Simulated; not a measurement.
Level of theory: DFT PBE, scalar-relativistic, plane waves, PAW. All cells share a 420 eV cutoff and Γ-centred k meshes spaced about 0.3 Å⁻¹ or finer (0.25 for metals, 2π included). No spin polarisation in the final relaxations.

Temperature and zero-point effects are left out. All come from trial cells, and lower structures may exist.

Question: These unrelaxed guesses for In₃GaSb₂N₂ are each relaxed within their symmetry. Order them by the energy at which they end, lowest first.
A.

```cif
data_structure
_symmetry_space_group_name_H-M 'Pm'
_symmetry_Int_Tables_number 6
_cell_length_a 6.3600
_cell_length_b 3.8950
_cell_length_c 6.7500
_cell_angle_alpha 90.000
_cell_angle_beta 90.000
_cell_angle_gamma 90.000
_cell_volume 167.21
loop_
_atom_site_label
_atom_site_type_symbol
_atom_site_symmetry_multiplicity
_atom_site_Wyckoff_symbol
_atom_site_fract_x
_atom_site_fract_y
_atom_site_fract_z
_atom_site_occupancy
In1 In 1 b 0.50000 0.50000 0.83330 1
In2 In 1 b 0.00000 0.50000 0.50000 1
In3 In 1 a 0.50000 0.00000 0.33330 1
Ga1 Ga 1 a 0.00000 0.00000 0.00000 1
Sb1 Sb 1 b 0.37500 0.50000 0.50000 1
Sb2 Sb 1 a 0.87500 0.00000 0.33330 1
N1 N 1 a 0.37500 0.00000 0.00000 1
N2 N 1 b 0.87500 0.50000 0.83330 1
```

B.

```cif
data_structure
_symmetry_space_group_name_H-M 'P3m1'
_symmetry_Int_Tables_number 156
_cell_length_a 3.9000
_cell_length_b 3.9000
_cell_length_c 12.7000
_cell_angle_alpha 90.000
_cell_angle_beta 90.000
_cell_angle_gamma 120.000
_cell_volume 167.29
loop_
_atom_site_label
_atom_site_type_symbol
_atom_site_symmetry_multiplicity
_atom_site_Wyckoff_symbol
_atom_site_fract_x
_atom_site_fract_y
_atom_site_fract_z
_atom_site_occupancy
In1 In 1 c 0.66667 0.33333 0.50000 1
In2 In 1 b 0.33333 0.66667 0.25000 1
In3 In 1 b 0.33333 0.66667 0.75000 1
Ga1 Ga 1 a 0.00000 0.00000 0.00000 1
Sb1 Sb 1 c 0.66667 0.33333 0.68750 1
Sb2 Sb 1 b 0.33333 0.66667 0.43750 1
N1 N 1 a 0.00000 0.00000 0.18750 1
N2 N 1 b 0.33333 0.66667 0.93750 1
```

C.

```cif
data_structure
_symmetry_space_group_name_H-M 'Cmm2'
_symmetry_Int_Tables_number 35
_cell_length_a 7.7900
_cell_length_b 7.7900
_cell_length_c 5.5100
_cell_angle_alpha 90.000
_cell_angle_beta 90.000
_cell_angle_gamma 90.000
_cell_volume 334.37
loop_
_atom_site_label
_atom_site_type_symbol
_atom_site_symmetry_multiplicity
_atom_site_Wyckoff_symbol
_atom_site_fract_x
_atom_site_fract_y
_atom_site_fract_z
_atom_site_occupancy
In1 In 4 c 0.75000 0.25000 0.50000 1
In2 In 2 b 0.00000 0.50000 0.00000 1
Ga1 Ga 2 a 0.00000 0.00000 0.00000 1
Sb1 Sb 4 e 0.00000 0.25000 0.25000 1
N1 N 4 d 0.25000 0.50000 0.75000 1
```

Answer: B (ends in P3m1, 0 meV/atom), A (ends in Pm, 22 meV/atom), C (ends in Cmm2, 142 meV/atom). Even the lowest end lies +0.07 eV/atom against the elements.

No dispersion correction is applied, so the spacing and binding between layers, chains or molecules are poorly described (P3m1, Pm), and this can change margins and order among such cells. Spin–orbit coupling, which can matter for Sb, is left out. With atoms moved at random, P3m1 (by 27 meV/atom) fell into a lower structure; Pm came back. Without a clear test, and held by symmetry: Cmm2.

Some candidate types were left out of the draw beforehand, so a known form may be missing.

Cost: 6 of the runs behind this (inputs of 8 atoms; 2 unconverged or failed) lasted 37 s to 9 min of wall time each (median 1.9 min), on one thread of Intel Xeon 6975P-C (Granite Rapids). Launch command: `dft run input.yaml --threads 1 --pin off --max-ram 2560MiB --backend cpu --events-out ev --progress --plain --runs-dir out`. The hosts were shared with other jobs. The program was a development build.
